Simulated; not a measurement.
Pressure against volume in TiCr2

The cell was found from a proposed guess, not taken from experiment.

Theory: DFT PBE, scalar-relativistic, plane waves, PAW. Settings of the last relaxation (6-atom cell): 420 eV, 8×8×8 k points, Gaussian smearing of 0.10 eV, no spin polarisation.

```
CELL_PARAMETERS angstrom
0.00000 3.43009 3.43009
3.43009 0.00000 3.43009
3.43009 3.43009 0.00000
ATOMIC_POSITIONS crystal
Ti 0.25000 0.25000 0.25000
Ti 0.00000 0.00000 0.00000
Cr 0.62500 0.62500 0.12500
Cr 0.12500 0.62500 0.62500
Cr 0.62500 0.12500 0.62500
Cr 0.62500 0.62500 0.62500
```

The cell was set to several volumes, with shape and atoms relaxed at each where symmetry leaves them free. Pressure is positive in compression, and energies count from the lowest row. No row has a gap on its mesh.

```
row  V (Å³/atom)  P (GPa)  ΔE (meV/atom)
  1       11.838    32.41          146.5
  2       12.242        ?              ?
  3       12.645    13.76           32.8
  4       13.049     6.35            7.7
  5       13.452    -0.04            0.0
  6       13.856    -5.54            7.2
  7       14.259   -10.26           27.3
  8       14.797   -15.53           71.0
```

Question: Find B = −V·ΔP/ΔV from rows 4 and 6 and from rows 1 and 3, and from the two its slope B′ and its value B0 at zero pressure.

Answer: Rows 4 and 6 give −(13.049 + 13.856)/2 × (-5.54 − (6.35))/(13.856 − 13.049) = 198.2 GPa at a mean pressure of 0.40 GPa. Rows 1 and 3 give −(11.838 + 12.645)/2 × (13.76 − (32.41))/(12.645 − 11.838) = 282.9 GPa at a mean pressure of 23.08 GPa. So B′ = (282.9 − 198.2)/(23.08 − (0.40)) = 3.73 and B0 = 198.2 − 3.73 × (0.40) = 196.7 GPa. A third-order Birch–Murnaghan fit to all the energies gives B0 = 197.2 GPa and B′ = 3.9.

Question: Estimate the pressure and energy of row 2.

Answer: From row 5, V0 = 13.452 × (1 + (-0.04)/196.7) = 13.449 Å³/atom. Murnaghan's form P = (B0/B′)·[(V0/V)^B′ − 1] gives (196.7/3.73) × [(13.449/12.242)^3.73 − 1] = 22.15 GPa; the computed pressure is 22.38 GPa, so the estimate is off by -0.23 GPa. The work of compression from row 3, with the mean of the two pressures, gives ΔE = 32.8 + (22.15 + 13.76)/2 × (12.645 − 12.242)/160.2 × 1000 = 78.0 meV/atom (1 eV/Å³ = 160.2 GPa); the computed value is 77.9 meV/atom.

Trial moments died out on the coarse mesh, so the last step has no spin; another magnetic start might hold. All volumes keep the k mesh of the relaxed cell. Symmetry constrained the relaxation, so the result can be a saddle point.

Wall-clock times with 6 atoms in the input, where recorded: PBE single point (7 runs), 6.5 to 8.3 s each; PBE cell relaxation (2 runs), 22 to 29 s each. They ran on one thread of Arm Neoverse V2. Launch command: `dft run input.yaml --threads 1 --pin off --max-ram 2560MiB --backend cpu --events-out ev --progress --plain --runs-dir out`. Each time covers all that its run computed. The hosts were shared, and the program was a development build.
